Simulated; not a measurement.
# BN, 2 atoms: a single-point run on a GPU

Wanted: a converged self-consistent solution for BN in a cell of 2 atoms; the run's time is noted too.

Computed with a development build (DFT, PBE, PAW, task scf, unless a step's input says otherwise).

## 1. Starting point

It takes space group P-6m2 (No. 187, hexagonal). Conventional cell: a = 2.500 Å, b = 2.500 Å, c = 16.000 Å, α = 90.00°, β = 90.00°, γ = 120.00°. Around B (site symmetry -6m2) lie 3 N at 1.44 Å. N (site symmetry -6m2) is surrounded by 3 B at 1.44 Å.

As a file:

```cif
data_structure
_symmetry_space_group_name_H-M 'P 1'
_symmetry_Int_Tables_number 1
_cell_length_a 2.5000
_cell_length_b 2.5000
_cell_length_c 16.0000
_cell_angle_alpha 90.000
_cell_angle_beta 90.000
_cell_angle_gamma 120.000
_cell_volume 86.60
loop_
_atom_site_label
_atom_site_type_symbol
_atom_site_fract_x
_atom_site_fract_y
_atom_site_fract_z
_atom_site_occupancy
B1 B 0.33333 0.66667 0.50000 1
N1 N 0.66667 0.33333 0.50000 1
```

## 2. Running it

Contents of input.yaml:

```yaml
crystal:
  lattice:
    - [2.5, 0, 0]
    - [-1.25, 2.165064, 0]
    - [0, 0, 16]
  atoms:
    - { symbol: B, position: [0.3333333333333, 0.6666666666667, 0.5] }
    - { symbol: "N", position: [0.6666666666667, 0.3333333333333, 0.5] }
kpoints:
  mp_grid: { grid: [6, 6, 1] }
hamiltonian:
  xc: pbe
  pseudopotentials: { kind: paw }
magnetization:
  spin_polarized: false
scf:
  occupations: { method: fixed }
  mixing: { preconditioner: resta, eps_inf: 4 }
basis:
  ecutwfc: 500
```

Launch:

```
dft run input.yaml --threads 8 --backend cuda --devices 0, --events-out ev
```

The run wrote its events to ev, one JSON record a line, each with the seconds since the start. This is an excerpt: events on set-up of hardware, phases and memory, routine notices, empty fields, the tables of k points, levels and occupations and some bookkeeping fields are left out, and numbers are rounded. Long arrays show their count and first entries.

ev (excerpt; [...] marks lines left out):

```text
{"event":"step_started","wall_s":0.001,"data":{"kind":"scf"}}
{"event":"scf_started","wall_s":1.319,"data":{"index":0,"role":"production"}}
[...]
{"event":"device_alloc_peak","wall_s":1.607,"data":{"alloc_peak_gib":[0.604293]}}
{"event":"step_finished","wall_s":1.608,"data":{"kind":"scf"}}
```

Wall time 2.2 s (1 × NVIDIA GB300 Max-Q with 8 threads of Arm Neoverse V2 (Grace), shared host); peak host memory 1.5 GiB. GPU memory at its peak: 0.6 GiB.

## 3. What the events give

Residual in the first SCF:

(pass, log10 dr2): (1, 0.7), (2, -0.2), (3, -0.8), (4, -2.4), (5, -3.6), (6, -5.2), (7, -7.1), (8, -9.6)

Where the time went, from the events:

```
       stage  seconds  share (%)
    start-up      1.3         82
   first SCF     0.27         17
all after it    0.021          1
```

## 4. Outcome

| quantity | value |
| --- | --- |
| time per pass of the first SCF | 0.034 s |
| free energy | -542.4343 eV (-271.2172 eV/atom) |
| electrons solved for | 8 |
| SCF passes in all | 8 |
| wall time | 2.2 s (1 × NVIDIA GB300 Max-Q with 8 threads of Arm Neoverse V2 (Grace), shared host) |

**Reading.** The k sampling stands for a supercell only 13 Å thick at its thinnest, so the values belong to these settings.
